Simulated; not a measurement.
The system is AgAu.

```
Ag Au
1.0
     3.05738    0.00000    0.00000
     0.00000    3.05738    0.00000
     0.00000    0.00000    4.29529
Ag Au
1 1
Direct
  0.00000 0.00000 0.00000
  0.50000 0.50000 0.50000
```

The cell was built by a generator and needn't be a form met in nature.

- Program: an electronic-structure code
- Task: relaxation of cell and atoms
- Functional: RPBE
- Dispersion: D4
- Potentials or basis: built-in PAW
- Cutoff: 420 eV (not typed: the program's choice for these potentials)
- k mesh: 9 × 9 × 6
- Occupations: fermi-dirac, width 0.05 eV
- Spin: no spin polarisation

At the start: volume 20.08 Å³/atom.

**Question.** How do energy, volume and symmetry change on relaxing?

**Answer.** It ends after 7 steps and the volume is 16.96 Å³/atom (-15.5 %); space group P4/mmm (No. 123, to 0.05 Å).

Step by step:
| step | energy change (eV) | largest force (eV/Å) | volume (Å³) |
| --- | --- | --- | --- |
| 1 | 0.0000 | 0.0000 | 40.15 |
| 2 | -0.3263 | 0.0000 | 34.69 |
| 3 | -0.3334 | 0.0000 | 33.47 |
| 4 | -0.3359 | 0.0000 | 33.91 |
| 5 | -0.3360 | 0.0000 | 33.92 |
| 6 | -0.3361 | 0.0000 | 33.92 |
| 7 | -0.3337 | 0.0000 | 33.92 |

Final structure:
```
Ag Au
1.0
     2.86460    0.00000    0.00000
     0.00000    2.86460    0.00000
     0.00000    0.00000    4.13367
Ag Au
1 1
Cartesian
  0.0000 0.0000 0.0000
  1.4323 1.4323 2.0668
```

Caveat: the volume moved by over 15 %; the plane-wave basis is chosen anew once the cell has moved, so the energies of steps on either side of that aren't comparable; pairwise dispersion overbinds metals, which lowers pressure and volume; the PAW data sets come from PBE, with cores solved anew for the run's functional, which leaves a small shift of forces and pressure.

Time and hardware: the RPBE+D4 cell relaxation behind this (2 atoms in its input) needed 24 s (wall time) on 2 threads of Intel Xeon at 2.7 GHz, with a peak memory of 0.41 GiB. Launch command: `dft run input.yaml --threads 2 --pin off --max-ram 5632MiB --backend cpu --events-out ev --progress --plain --runs-dir out`. The host was shared with other jobs. The program was a development build.
